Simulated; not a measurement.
# Al started on an O site and O started in the widest void in spinel ZnAl2O4, 57 atoms, charge +2

Wanted: geometry, frontier levels and spin of the defect cell, compared across PBEsol and HSE06.

All numbers are computed with an electronic-structure code (PAW, plane waves).

## (1) The system as built

57 atoms (8 Zn, 17 Al, 32 O); a = 8.091 Å, b = 8.091 Å, c = 8.091 Å, α = 90.00°, β = 90.00°, γ = 90.00°. All atoms were shaken off their sites by about 0.02 Å along each axis. Defect site 1: (0.486, 0.486, 0.264). Defect site 2: (0.615, 0.367, 0.836). Starting moments add up to 1 μB.

The runs, in order: (2) PBEsol relaxation at the single k point (¼, ¼, ¼), on 8 threads of Intel Xeon 6975P-C; (3) HSE06 single point at the single k point (¼, ¼, ¼), on 8 threads of Intel Xeon 6975P-C.

## (2) PBEsol relaxation in the fixed cell

File in.yaml:

```yaml
crystal:
  lattice:
    - [8.090807, 0.000000, 0.000000]
    - [0.000000, 8.090807, 0.000000]
    - [0.000000, 0.000000, 8.090807]
  atoms:
    - { symbol: Zn, position: [0.878532, 0.369853, 0.376058] }
    - { symbol: Zn, position: [0.375875, 0.877061, 0.374972] }
    - { symbol: Zn, position: [0.371520, 0.375646, 0.875692], spin: 0.077 }
    - { symbol: Zn, position: [0.124698, 0.124265, 0.129254] }
    - { symbol: Zn, position: [0.874146, 0.875865, 0.870903] }
    - { symbol: Zn, position: [0.625587, 0.625709, 0.118881], spin: 0.077 }
    - { symbol: Zn, position: [0.628257, 0.123822, 0.621158] }
    - { symbol: Zn, position: [0.123133, 0.624404, 0.627878] }
    - { symbol: Al, position: [0.496626, 0.996718, 0.000933] }
    - { symbol: Al, position: [0.748990, 0.247446, 0.000014], spin: 0.077 }
    - { symbol: Al, position: [0.744922, 0.003068, 0.250852] }
    - { symbol: Al, position: [0.999220, 0.498143, 0.002709] }
    - { symbol: Al, position: [0.252850, 0.748382, 0.996777] }
    - { symbol: Al, position: [0.999912, 0.001620, 0.499564] }
    - { symbol: Al, position: [0.499377, 0.499963, 0.497311], spin: 0.077 }
    - { symbol: Al, position: [0.248417, 0.250856, 0.500398] }
    - { symbol: Al, position: [0.253848, 0.497884, 0.248101], spin: 0.077 }
    - { symbol: Al, position: [0.503556, 0.248045, 0.249344], spin: 0.077 }
    - { symbol: Al, position: [0.487906, 0.486610, 0.264141], spin: 0.077 }
    - { symbol: Al, position: [0.748820, 0.752099, 0.502322] }
    - { symbol: Al, position: [0.248431, 0.003156, 0.752832] }
    - { symbol: Al, position: [0.752941, 0.496700, 0.749934], spin: 0.077 }
    - { symbol: Al, position: [0.000590, 0.751952, 0.248971] }
    - { symbol: Al, position: [0.004924, 0.251164, 0.752052] }
    - { symbol: Al, position: [0.497149, 0.751629, 0.751380] }
    - { symbol: O, position: [0.518101, 0.010027, 0.233619] }
    - { symbol: O, position: [0.739155, 0.234865, 0.238233] }
    - { symbol: O, position: [0.512974, 0.238457, 0.011702], spin: 0.077 }
    - { symbol: O, position: [0.738218, 0.015890, 0.016586] }
    - { symbol: O, position: [0.012596, 0.514030, 0.231149] }
    - { symbol: O, position: [0.236211, 0.734989, 0.236742] }
    - { symbol: O, position: [0.010390, 0.737356, 0.011943] }
    - { symbol: O, position: [0.236788, 0.516664, 0.010781] }
    - { symbol: O, position: [0.013025, 0.009923, 0.733270] }
    - { symbol: O, position: [0.236878, 0.234458, 0.736981] }
    - { symbol: O, position: [0.015252, 0.241721, 0.510451] }
    - { symbol: O, position: [0.234963, 0.015266, 0.512779] }
    - { symbol: O, position: [0.263772, 0.266540, 0.262659] }
    - { symbol: O, position: [0.485102, 0.262689, 0.482932] }
    - { symbol: O, position: [0.264975, 0.485968, 0.484928] }
    - { symbol: O, position: [0.510388, 0.515486, 0.736752], spin: 0.077 }
    - { symbol: O, position: [0.731531, 0.736525, 0.738935] }
    - { symbol: O, position: [0.517830, 0.736553, 0.513152] }
    - { symbol: O, position: [0.732428, 0.513223, 0.513831] }
    - { symbol: O, position: [0.765069, 0.761118, 0.264242] }
    - { symbol: O, position: [0.984516, 0.986762, 0.266525] }
    - { symbol: O, position: [0.989594, 0.759250, 0.483755] }
    - { symbol: O, position: [0.761396, 0.988637, 0.489942] }
    - { symbol: O, position: [0.764404, 0.262267, 0.766134], spin: 0.077 }
    - { symbol: O, position: [0.983553, 0.487213, 0.761862] }
    - { symbol: O, position: [0.985265, 0.263541, 0.983472] }
    - { symbol: O, position: [0.767754, 0.484710, 0.980933], spin: 0.077 }
    - { symbol: O, position: [0.262149, 0.765086, 0.760928] }
    - { symbol: O, position: [0.485565, 0.986399, 0.763625] }
    - { symbol: O, position: [0.484587, 0.765540, 0.986869] }
    - { symbol: O, position: [0.265930, 0.986577, 0.982344] }
    - { symbol: O, position: [0.613963, 0.362958, 0.830640], spin: 0.077 }
  symmetry: { detect: false }
kpoints:
  mp_grid: { grid: [1, 1, 1], shift: [0.25, 0.25, 0.25] }
hamiltonian:
  xc: pbesol
total_charge: 2
magnetization:
  spin_polarized: true
scf:
  occupations: { method: fermi_dirac, width: 0.01 }
relax:
  f_tol: 0.03
  max_steps: 80
  escape_saddle: false
  adjacent_minimum: "off"
output:
  forces: true
  eigenvalues: true
  populations: true
  charged_corrections: { epsilon: 8.5 }
  write_density: true
  write_potential: true
  elf: true
  volumetric_format: npy
```

On the command line:

```sh
$ dft run in.yaml --threads 8 --pin off --max-ram 13300MiB --runs-dir r --events-out ev --progress --plain
```

What it wrote:

```text
Pseudopotentials: kind: paw
Functional definition: PBEsol
  exchange = pbesol_x
  correlation = pbesol_c
Crystal: 57 atoms, lattice volume = 529.634 Å³
Basis set: ecut = 420 eV, 10395 PW (Γ), exchange–correlation on 120×120×120 points (8 copies of the dense FFT grid, shifted against one another)
Bands: 227, of which v1, the nominal top of the filled ones, is band 169 counted from 1 (168 counted from 0)
Symmetry: 1 space group operations
k-points: 1
Non-local potential: Zn, projectors of the file, l = 0: 2, l = 1: 2, l = 2: 3, l = 3: 1
Non-local potential: Al, projectors of the file, l = 0: 2, l = 1: 2, l = 2: 1
Non-local potential: O, projectors of the file, l = 0: 2, l = 1: 2, l = 2: 1
PAW form: soft (Blöchl's): semilocal exchange-correlation on the pseudo side does not see the compensation charge
PAW frozen core: Zn, regenerated for the run's functional, and the local potential with it (the file was generated under x = pbe(κ = 0.804, μ = 0.2195149727645171), c = pbe(β = 0.06672455060314922))
PAW frozen core: Al, regenerated for the run's functional, and the local potential with it (the file was generated under x = pbe(κ = 0.804, μ = 0.2195149727645171), c = pbe(β = 0.06672455060314922))
PAW frozen core: O, regenerated for the run's functional, and the local potential with it (the file was generated under x = pbe(κ = 0.804, μ = 0.2195149727645171), c = pbe(β = 0.06672455060314922))
PAW one-centre angular grid: Zn, 590 points (default); XC on 64 Gauss nodes
PAW one-centre angular grid: Al, 110 points (default); XC on 64 Gauss nodes
PAW one-centre angular grid: O, 110 points (default); XC on 64 Gauss nodes
Initial density: superposition of atomic densities (chi_scale 0.1, normalization cell, long waves kept (reshape's long-wave potential 0.56 eV rms))
Starting moments: Σ|m| = 1.001 μB on 13 of 57 sites
Initial wavefunctions: pseudopotential atomic-orbital guess
Functional: x = pbesol(κ = 0.804, μ = 0.12345679012345678), c = pbesol(β = 0.046)
SCF iter   1: F=—  HF=-53202.620242 eV  |F-HF|=—  |Δ(HF+E_count)|=         —  Δρ=7.48e-2 (↑7.48e-2 ↓7.35e-2)  dr2=1.61e2  dr2_m=1.24e-1  M=0.980 μB ∫|m|=1.010 μB  β_m=0.30  ethr=3.10e-3  ⟨swp⟩=6.0  Hψ=1950  notcnv=0  defer=70
preconditioner: auto → Resta (q_TF=auto, 2.530 Å⁻¹)  ε∞=4.1  [insulator: Δε(μ)=0.058 eV  Ē_g=16.817 eV  σ=0.010 eV  W_gap=0.90  n_scr=146 (ndim 8)  ℏωp=29.6 eV  f_vac=0.000  D(μ)=10.77/eV (n_scr^D=80)  ε∞_Penn≈4.1]
spin=Collinear: Resta preconditioning applied to the charge; magnetization (m = ρ↑ − ρ↓) channel mixes plain (no charge-response kernel on spin).
[... 19 lines of SCF cycles left out ...]
SCF iter  19: F=—  HF=-53170.336671 eV  |F-HF|=—  |Δ(HF+E_count)|=   4.22e-3  Δρ=5.28e-3 (↑2.92e-3 ↓5.28e-3)  dr2=2.79e-1  dr2_m=4.88e-2  M=2.138 μB ∫|m|=2.188 μB  β_m=0.16  ethr=1.68e-4  ⟨swp⟩=1.0  Hψ=351  notcnv=0  defer=103
SCF iter  20: F=—  HF=-53170.341068 eV  |F-HF|=—  |Δ(HF+E_count)|=   4.40e-3  Δρ=8.27e-3 (↑3.68e-3 ↓8.27e-3)  dr2=6.87e-1  dr2_m=1.06e-1  M=2.446 μB ∫|m|=2.491 μB  β_m=0.08  ethr=8.27e-5  ⟨swp⟩=1.5  Hψ=354  notcnv=0  defer=103  recentre
[... from here the SCF cycle lines were not kept, up to the last twenty ...]
relax step   1: F+E_penalty+E_count = -53170.33607325 eV  Δ(F+E_penalty+E_count) = +0.000e0 eV  max|allowed force component| = 1.398e1 eV/Å  Δτ_max = 0.0000 Å  (36 SCF iters, dr2 threshold 2.25e-5 eV, accepted)
[... from here on, the SCF cycles and remarks between the steps are left out, and one step in 2 is shown ...]
relax step   2: F+E_penalty+E_count = -53179.24438463 eV  Δ(F+E_penalty+E_count) = -8.908e0 eV  max|allowed force component| = 7.140e0 eV/Å  Δτ_max = 0.1957 Å  (10 SCF iters, dr2 threshold 1.00e-4 eV, accepted)
relax step   4: F+E_penalty+E_count = -53185.97666345 eV  Δ(F+E_penalty+E_count) = -1.708e0 eV  max|allowed force component| = 1.312e0 eV/Å  Δτ_max = 0.1956 Å  (11 SCF iters, dr2 threshold 1.00e-4 eV, accepted)
relax step   6: F+E_penalty+E_count = -53187.35943118 eV  Δ(F+E_penalty+E_count) = -5.347e-1 eV  max|allowed force component| = 9.966e-1 eV/Å  Δτ_max = 0.2000 Å  (8 SCF iters, dr2 threshold 1.00e-4 eV, accepted)
relax step   8: F+E_penalty+E_count = -53188.05155707 eV  Δ(F+E_penalty+E_count) = -2.657e-1 eV  max|allowed force component| = 5.845e-1 eV/Å  Δτ_max = 0.1940 Å  (7 SCF iters, dr2 threshold 1.00e-4 eV, accepted)
relax step  10: F+E_penalty+E_count = -53188.44470089 eV  Δ(F+E_penalty+E_count) = -2.521e-1 eV  max|allowed force component| = 5.562e-1 eV/Å  Δτ_max = 0.2000 Å  (7 SCF iters, dr2 threshold 1.00e-4 eV, accepted)
relax step  12: F+E_penalty+E_count = -53188.55525228 eV  Δ(F+E_penalty+E_count) = -1.674e-2 eV  max|allowed force component| = 4.603e-1 eV/Å  Δτ_max = 0.2000 Å  (8 SCF iters, dr2 threshold 4.27e-5 eV, accepted)
relax step  14: F+E_penalty+E_count = -53188.59281063 eV  Δ(F+E_penalty+E_count) = -5.440e-3 eV  max|allowed force component| = 5.664e-2 eV/Å  Δτ_max = 0.0742 Å  (9 SCF iters, accepted)
relax step  15: F+E_penalty+E_count = -53188.59448978 eV  Δ(F+E_penalty+E_count) = -1.679e-3 eV  max|allowed force component| = 2.320e-2 eV/Å  Δτ_max = 0.0298 Å  (8 SCF iters, accepted)
SCF converged after 8 iterations
Magnetization: 1.0000 μB (169.0000 up, 168.0000 down)
Absolute magnetization: 1.0653 μB (∫|ρ↑−ρ↓|, with the PAW one-centre terms)
Spin contamination: 0.0023 ħ² per cell (⟨S²⟩ above its minimum at these occupations)
Per-site moments (μB) at R_I (Å): [(0.0001945731263588311, 0.7989517279520434), (-2.1149254536033676e-5, 0.7869775941246812), (0.0006093241564916985, 0.7911762233534546), (0.0015998072013992041, 0.7861343737309968), (0.00018648366094831082, 0.7627749299872028), (0.0610465312365656, 0.800921436677343), (0.0004372294697601048, 0.785677849778057), (0.0010097001560436946, 0.7948751394711414), (8.60558 [...]
Free energy (F): -53188.594490 eV
Harris-Foulkes:  -53188.594490 eV  (|F-HF|=1.97e-8)
Internal energy: -53188.594490 eV  (E = F + TS)
E sigma→0 (E₀):  -53188.594490 eV
Fermi energy:    11.712652 eV
--- Per-component energies (eV) ---
  E_band       = 619.588695
  E_kinetic    = 7176.734312
  E_local      = -25386.144745  (includes V_loc(G=0)·N_el)
  E_nonlocal   = 6667.837760
  E_hartree    = 10272.190657
  E_xc         = -4112.808589
  E_vxc        = -3944.651987  (∫ρ·V_xc dr)
  E_paw        = -26976.892145  (= ΣΔE_a)
  E_vpaw       = -4438.638464  (= ΣTr[D̂ρ^β])
  E_aug_tail   = 0.076865  (compensation charges beyond the density's cutoff)
  E_ewald      = -20837.422021
  E_core_change = 7.833416  (= ΣΔE_core)
  E_smearing   = -0.000000  (= −TS)
  E_closure    = -0.000000  (closes the sum)
  E_deformation_potential = 35.081623  (in the stress; not in F)
  Σ components = -53188.594490   (vs F -53188.594490, Δ=0.00e0)
--- Forces (eV/Å), atoms counted from 1 ---
  atom   1  Zn    -0.00342326    -0.00257069     0.00050277
  atom   2  Zn    -0.00635814     0.00131349     0.00255854
  atom   3  Zn     0.00464664    -0.00052591     0.00282732
[... 2 atoms left out ...]
  atom   6  Zn     0.00627206    -0.00452756    -0.00750948
[... 3 atoms left out ...]
  atom  10  Al    -0.00315156     0.00725426    -0.00066719
[... 1 atom left out ...]
  atom  12  Al     0.00045348    -0.00991321    -0.01212136
[... 5 atoms left out ...]
  atom  18  Al    -0.00418092     0.00619792    -0.00150188
  atom  19  Al    -0.00635581    -0.00846287    -0.00938580
[... 8 atoms left out ...]
  atom  28  O     -0.00205271     0.00273432     0.00099041
[... 3 atoms left out ...]
  atom  32  O      0.00185838    -0.01880457     0.00343468
[... 1 atom left out ...]
  atom  34  O      0.01498488    -0.00229044    -0.01243389
[... 6 atoms left out ...]
  atom  41  O     -0.00274569     0.00629102     0.00721946
[... 7 atoms left out ...]
  atom  49  O      0.00928068    -0.02238267     0.01286254
[... 2 atoms left out ...]
  atom  52  O     -0.00309156     0.02320177     0.01156164
[... 2 atoms left out ...]
  atom  55  O      0.01430965     0.01136372     0.00552447
[... 1 atom left out ...]
  atom  57  O     -0.01976584     0.01656407    -0.01858274
  max |Σ_I F_I| component: 8.38e-5 eV/Å
--- Charged-cell corrections in eV (Makov–Payne, q = +2.000 e, ε = 8.500) ---
  F (periodic)     = -53188.594490  (uncorrected; the corrections below are reported, never added to it)
  E_corr1          = +1.188163  (monopole, q²α_M/2εL)
  F Makov-Payne    = -53187.406327  (F + E_corr1; no measured alignment; for a localised charge, not one spread in a band: unchecked)
--- Band table (eV) ---
[... 2 lines left out ...]
--- Relaxed structure (15 steps of the walk, 15 accepted, 0 SCFs on fresh bases) ---
  F+E_penalty+E_count = -53188.59448978 eV   max|allowed force component| = 2.320e-2 eV/Å
  atoms:
    - { symbol: Zn, position: [0.8644093069515858, 0.37450469066514663, 0.39002032891917] }
    - { symbol: Zn, position: [0.36454802891176935, 0.8736786324615098, 0.3781884543232733] }
    - { symbol: Zn, position: [0.3795208869812816, 0.3719226688775896, 0.8780574906214007] }
[... 2 atoms left out ...]
    - { symbol: Zn, position: [0.7460656369747332, 0.694202666424846, 0.05019641518206165] }
[... 3 atoms left out ...]
    - { symbol: Al, position: [0.7559211477317064, 0.24114644881879477, 0.01872617319451808] }
[... 7 atoms left out ...]
    - { symbol: Al, position: [0.4911622055632595, 0.2410192600223947, 0.25124217604171917] }
    - { symbol: Al, position: [0.5005017156918472, 0.5908691280530995, 0.15442605772648418] }
[... 8 atoms left out ...]
    - { symbol: O, position: [0.5154228351581008, 0.2333193103907051, 0.020123293534314416] }
[... 12 atoms left out ...]
    - { symbol: O, position: [0.5027718998262688, 0.5234024119924429, 0.7409783172307902] }
[... 10 atoms left out ...]
    - { symbol: O, position: [0.7683879896523892, 0.46445345944600014, 0.9703089892643643] }
[... 4 atoms left out ...]
    - { symbol: O, position: [0.6989104347947865, 0.29036220198877244, 0.6948603296049509] }
--- Löwdin populations: 57 sites ---
  site symbol       q [e]    m [muB]
     0     Zn     10.4705     0.0009
     1     Zn     10.4712     0.0005
     2     Zn     10.4666     0.0016
[... 2 atoms left out ...]
     5     Zn     10.5447     0.1101
[... 3 atoms left out ...]
     9     Al      1.7727     0.0044
[... 7 atoms left out ...]
    17     Al      1.8522     0.0013
    18     Al      2.6648     0.4237
[... 8 atoms left out ...]
    27      O      6.8538     0.0004
[... 12 atoms left out ...]
    40      O      6.8709     0.0025
[... 10 atoms left out ...]
    51      O      6.8354     0.0978
[... 4 atoms left out ...]
    56      O      6.5042     0.0009
  spilling = 0.008179 (of n_electrons = 337.000000)
```

Run time: 70 s. Hardware: 8 threads of Intel Xeon 6975P-C, shared host; peak memory 1.7 GiB.

Step by step:

```
accepted step  energy change (eV)  largest force component (eV/Å)  SCF cycles
            1               0.000                          13.978          36
            2              -8.908                           7.140          10
            3             -13.932                           2.323           8
            4             -15.641                           1.312          11
            5             -16.489                           0.921          10
            6             -17.023                           0.997           8
            7             -17.450                           0.810           7
            8             -17.715                           0.585           7
            9             -17.857                           0.939           7
           10             -18.109                           0.556           7
           11             -18.202                           0.349           6
           12             -18.219                           0.460           8
           13             -18.251                           0.107           6
           14             -18.257                           0.057           9
           15             -18.258                           0.023           8
```

Largest shifts, less the median shift:

```
atom  shift (Å)      dx      dy      dz
 O57      1.472   0.718  -0.588  -1.143
 Zn6      1.295   1.005   0.553  -0.600
Al19      1.264   0.132   0.843  -0.932
 O49      0.709   0.280  -0.611   0.226
 Zn7      0.413  -0.312  -0.159  -0.218
 Zn5      0.248  -0.007   0.206  -0.137
Al17      0.243  -0.232  -0.033   0.063
 O52      0.213   0.035  -0.165  -0.131
```

Distances from the placed atom Al19:

```
atom  before (Å)  after (Å)  own shift (Å)
 O55       3.182      1.860          0.176
 Zn6       1.972      2.315          1.251
 O33       2.896      2.482          0.066
Al17       1.900      2.542          0.286
 O31       2.870      2.587          0.071
 O45       3.156      2.767          0.130
 O52       3.221      2.822          0.185
Al13       3.575      2.861          0.201
```

Top filled level 11.423 eV, lowest empty level 12.002 eV: 0.58 eV apart at the single k point (¼, ¼, ¼).

Where the spin sits (Löwdin, μB): Al19 +0.42, Zn6 +0.11, O52 +0.10, O55 +0.07, O45 +0.07, Al17 +0.04.

Density in a lattice plane of the grid's cell (edges 8.09 and 8.09 Å, at 0.491 of the third edge), which holds Al and O.

Ten even steps from ' ' (0.04 e/Å³) to '@' (6.65 e/Å³):
```
        ..::::..                  ::++==..      
                                    ..          
::..                                        ..::
%%--                  ..====::            ..--%%
%%--                  --@@@@==..          ..--%%
::..                  ::****--              ..::
                        ....                    
    ....                          ..::..        
          ..::::..              ::**%%==..      
          ::##@@==..            ::##@@++..      
          ::##%%==..            ..::--..        
          ..::::..                              
                                                
====..                                        ::
@@%%--                                      ..++
**++::                                        --
....                                            
          ..::..                    ..          
        ::####--                ..--++==..      
        --##%%--                ..++@@%%::      
```
Columns run along the first of these edges and rows up along the second, over one cell in 24 and 20 even steps from the bottom left corner. Atoms in the plane (fractional): Al at (1.00, 0.01), Al at (0.51, 0.51), Al at (0.24, 0.25), Al at (0.59, 0.15), Al at (0.75, 0.75), O at (0.01, 0.25), O at (0.28, 0.47), O at (0.52, 0.74), O at (0.74, 0.52), O at (0.98, 0.77).

ELF in the same plane.

Values, 12 rows by 12 columns:
```
0.50 0.13 0.50 0.62 0.16 0.15 0.11 0.05 0.48 0.83 0.52 0.20
0.82 0.58 0.03 0.08 0.14 0.18 0.75 0.66 0.13 0.13 0.18 0.77
0.56 0.64 0.06 0.03 0.06 0.61 0.52 0.81 0.41 0.02 0.37 0.83
0.55 0.15 0.15 0.05 0.02 0.46 0.86 0.72 0.14 0.42 0.12 0.46
0.12 0.15 0.15 0.54 0.54 0.13 0.23 0.15 0.70 0.82 0.64 0.05
0.06 0.12 0.46 0.66 0.82 0.51 0.03 0.24 0.86 0.48 0.76 0.10
0.11 0.05 0.46 0.82 0.79 0.34 0.24 0.23 0.48 0.66 0.22 0.12
0.78 0.64 0.10 0.40 0.35 0.36 0.83 0.66 0.12 0.09 0.12 0.27
0.43 0.84 0.23 0.03 0.15 0.76 0.93 0.68 0.30 0.07 0.09 0.72
0.86 0.64 0.15 0.39 0.21 0.52 0.54 0.21 0.07 0.17 0.04 0.53
0.21 0.18 0.75 0.83 0.55 0.14 0.40 0.06 0.61 0.79 0.65 0.13
0.02 0.37 0.85 0.61 0.66 0.11 0.17 0.16 0.75 0.49 0.85 0.26
```
Columns run along the first of these edges and rows up along the second, over one cell in 12 and 12 even steps from the bottom left corner. Atoms in the plane (fractional): Al at (1.00, 0.01), Al at (0.51, 0.51), Al at (0.24, 0.25), Al at (0.59, 0.15), Al at (0.75, 0.75), O at (0.01, 0.25), O at (0.28, 0.47), O at (0.52, 0.74), O at (0.74, 0.52), O at (0.98, 0.77).

Both are smooth fields of the valence electrons: close to the nuclei they are not physical.

Spin density (up less down) in a lattice plane of the grid's cell (edges 8.09 and 8.09 Å, at 0.491 of the third edge), which holds Al and O.

Ten even steps from '0' (0.00 e/Å³) to '9' (0.26 e/Å³):
```
000000000000000000100000
000000000000000000000000
000000000000000000000000
000000000000000000000000
000000000000000000000000
000000000000000000000000
000000000000000000000000
000000000000000000000000
000000000000000000000000
000000000000000000000000
000000000000000000000000
000000000000000000000000
000000000000000000000000
000000000000000000000000
000000000000000000000000
000000000000000000000000
000000000000000000000000
000000000000000000000000
000000000000000002410000
000000000000000005920000
```
Columns run along the first of these edges and rows up along the second, over one cell in 24 and 20 even steps from the bottom left corner. Atoms in the plane (fractional): Al at (1.00, 0.01), Al at (0.51, 0.51), Al at (0.24, 0.25), Al at (0.59, 0.15), Al at (0.75, 0.75), O at (0.01, 0.25), O at (0.28, 0.47), O at (0.52, 0.74), O at (0.74, 0.52), O at (0.98, 0.77).

The highest ELF values outside the cores: 0.98 beside Al, off the lines to its neighbours, 1.0 Å from Al; 0.91 beside O, off the lines to its neighbours, 0.6 Å from O; 0.90 on the O–Al line, 0.7 Å from O.

(Continued in part 2 of 2.)
